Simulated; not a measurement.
Trial structure of V2N, not yet relaxed:

```cif
data_structure
_symmetry_space_group_name_H-M 'P 1'
_symmetry_Int_Tables_number 1
_cell_length_a 2.8063
_cell_length_b 2.8063
_cell_length_c 4.5137
_cell_angle_alpha 90.000
_cell_angle_beta 90.000
_cell_angle_gamma 120.000
_cell_volume 30.78
loop_
_atom_site_label
_atom_site_type_symbol
_atom_site_fract_x
_atom_site_fract_y
_atom_site_fract_z
_atom_site_occupancy
V1 V 0.33333 0.66667 0.25000 1
V2 V 0.66667 0.33333 0.75000 1
N1 N 0.00000 0.00000 0.00000 1
```

Computed with an electronic-structure code, DFT PBE, scalar-relativistic, plane waves, PAW. Plane waves to 420 eV, a k mesh through Γ of 6×6×4 on the computed 3-atom cell and Gaussian smearing (0.10 eV); collinear spin from starting moments -2.0 -2.0 0.0 μB.

Formation energies are uncorrected and refer to the elements' standard structures at the same level (N₂ as a molecule).

Question: How far from equilibrium is it?

Answer: The pressure is 9.4 GPa (the mean over three directions, positive in compression), the largest force is 0.17 eV/Å, and the energy is −0.89 eV/atom against the elements. The shortest distance is 1.97 Å.

Question: Is it a good guess?

Answer: A good one: relaxing gains under 0.1 eV/atom (the start's value is from the coarse mesh, so the gain is rough) in 10 ionic steps and ends at −0.91 eV/atom on the finer mesh. The symmetry stays P-3m1 (No. 164). The end has the anti-cadmium iodide type. The volume per atom grows by 3.3 %, from 10.3 to 10.6 Å³. The shortest distance goes from 1.97 Å (V–N) to 2.00 Å (V–N). Conventional cell: a = 2.882 Å, c = 4.422 Å. V is surrounded by 3 N at 2.00 Å and 12 V at 2.76–2.88 Å; around N lie 6 V at 2.00 Å.

The last run used an 18×18×10 mesh (in the run's order of axes) for its 3-atom cell and Gaussian smearing of 0.10 eV. Trial moments died out on the coarse mesh, so the last step has no spin; another magnetic start might hold. The relaxation can't lower the symmetry of the start, and the grade says only how near the guess is to its own end. A structure relaxed within its symmetry needn't be a true minimum.

Wall time of the runs with 3 atoms in the input, where recorded: PBE single point, 9.2 s; PBE cell relaxation (2 runs), 27 s to 2 min each. They ran on one thread of Intel Xeon at 2.5 GHz (Skylake/Cascade Lake). Launch command: `dft run input.yaml --threads 1 --pin off --max-ram 2560MiB --backend cpu --events-out ev --progress --plain --runs-dir out`. This isn't a like-for-like benchmark. The hosts were shared with other jobs. The program was a development build.
